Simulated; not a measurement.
Method: DFT PBE, scalar-relativistic, plane waves, PAW. Settings: cutoff 420 eV, Γ-centred meshes spaced at most about 0.3 Å⁻¹, and about 0.25 Å⁻¹ or finer for metals (2π included), Gaussian smearing. No spin polarisation.

These are static total energies at zero pressure.

Question: Order these relaxed structures of GeIrPt₆ by energy, lowest first, with the energy over the lowest of them.
A.

```cif
data_structure
_symmetry_space_group_name_H-M 'Fm-3m'
_symmetry_Int_Tables_number 225
_cell_length_a 7.9111
_cell_length_b 7.9111
_cell_length_c 7.9111
_cell_angle_alpha 90.000
_cell_angle_beta 90.000
_cell_angle_gamma 90.000
_cell_volume 495.12
loop_
_atom_site_label
_atom_site_type_symbol
_atom_site_symmetry_multiplicity
_atom_site_Wyckoff_symbol
_atom_site_fract_x
_atom_site_fract_y
_atom_site_fract_z
_atom_site_occupancy
Ge1 Ge 4 a 0.00000 0.00000 0.00000 1
Ir1 Ir 4 b 0.50000 0.00000 0.00000 1
Pt1 Pt 24 d 0.00000 0.75000 0.75000 1
```

B.

```cif
data_structure
_symmetry_space_group_name_H-M 'P4/mmm'
_symmetry_Int_Tables_number 123
_cell_length_a 3.9321
_cell_length_b 3.9321
_cell_length_c 8.0009
_cell_angle_alpha 90.000
_cell_angle_beta 90.000
_cell_angle_gamma 90.000
_cell_volume 123.71
loop_
_atom_site_label
_atom_site_type_symbol
_atom_site_symmetry_multiplicity
_atom_site_Wyckoff_symbol
_atom_site_fract_x
_atom_site_fract_y
_atom_site_fract_z
_atom_site_occupancy
Ge1 Ge 1 d 0.50000 0.50000 0.50000 1
Ir1 Ir 1 a 0.00000 0.00000 0.00000 1
Pt1 Pt 1 c 0.50000 0.50000 0.00000 1
Pt2 Pt 1 b 0.00000 0.00000 0.50000 1
Pt3 Pt 4 i 0.00000 0.50000 0.24985 1
```

Answer: A (0 meV/atom), B (63 meV/atom). Forms: A Fm-3m; B P4/mmm. Counting Ir or Pt atoms around Ge (for each partner element, those within 1.25 times its shortest distance or 1.15 times the sum of covalent radii, where it is the nearest in units of that sum or under 1.3): A has Ge 12; B has Ge 12. Both come from invented guesses.

These runs have no spin–orbit coupling, which can matter for Ir and Pt. Cells relaxed within their symmetry can be saddle points. Some types were kept out of the candidates beforehand, so the set may lack a known form.
